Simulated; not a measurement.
Ribbons are cut from the relaxed Ge monolayer (P-3m1, bond 2.43 Å, gap on the mesh 0.00 eV); N counts dimer lines (armchair) or zigzag chains, and the edge energy is per length, the mean of both edges over the sheet. Caps count from half an H2 molecule.

Computed with DFT PBE, scalar-relativistic, plane waves, PAW.

Cutoff 420 eV; k points 1×1×22 on the computed 14-atom cell (Γ-centred); Gaussian smearing, width 0.05 eV; collinear spin from starting moments 0 0 0 0 0 -1 1 0 0 0 0 0 0 0 μB.

Start (zigzag, N = 6 with H caps, edge spins started opposed):

```
CELL_PARAMETERS angstrom
30.60000 0.00000 0.00000
0.00000 10.00000 0.00000
0.00000 0.00000 4.04383
ATOMIC_POSITIONS crystal
Ge 0.23296 0.46610 0.50000
Ge 0.34740 0.46610 0.00000
Ge 0.46185 0.46610 0.50000
Ge 0.57630 0.46610 0.00000
Ge 0.69074 0.46610 0.50000
Ge 0.80519 0.46610 0.00000
Ge 0.19481 0.53390 0.00000
Ge 0.30926 0.53390 0.50000
Ge 0.42370 0.53390 0.00000
Ge 0.53815 0.53390 0.50000
Ge 0.65260 0.53390 0.00000
Ge 0.76704 0.53390 0.50000
H 0.85352 0.50905 0.00000
H 0.14648 0.49095 0.00000
```

**Question.** What does the relaxation give?

**Answer.** The free energy falls by 2 meV/atom.

```
edge energy (eV/Å)               : 0.124
period (Å)                       : 4.041
gap on the mesh (eV)             : 0.24
size of the moment (μB per cell) : 0.00
```

Relaxed structure:
```xyz
14
Lattice="30.6000 0.0000 0.0000 0.0000 10.0000 0.0000 0.0000 0.0000 4.0409" Properties=species:S:1:pos:R:3 pbc="T T T"
Ge    7.1296    4.6533    2.0205
Ge   10.6262    4.6638    0.0000
Ge   14.1310    4.6624    2.0205
Ge   17.6352    4.6603    0.0000
Ge   21.1355    4.6525    2.0205
Ge   24.5841    4.6647    0.0000
Ge    6.0159    5.3353    0.0000
Ge    9.4645    5.3475    2.0205
Ge   12.9648    5.3397    0.0000
Ge   16.4690    5.3376    2.0205
Ge   19.9738    5.3362    0.0000
Ge   23.4704    5.3467    2.0205
H    26.0830    5.1134    0.0000
H     4.5170    4.8866    0.0000
```

It took 25 min on 4 threads of AMD EPYC (Zen 3) (shared host), peak memory 4 GiB.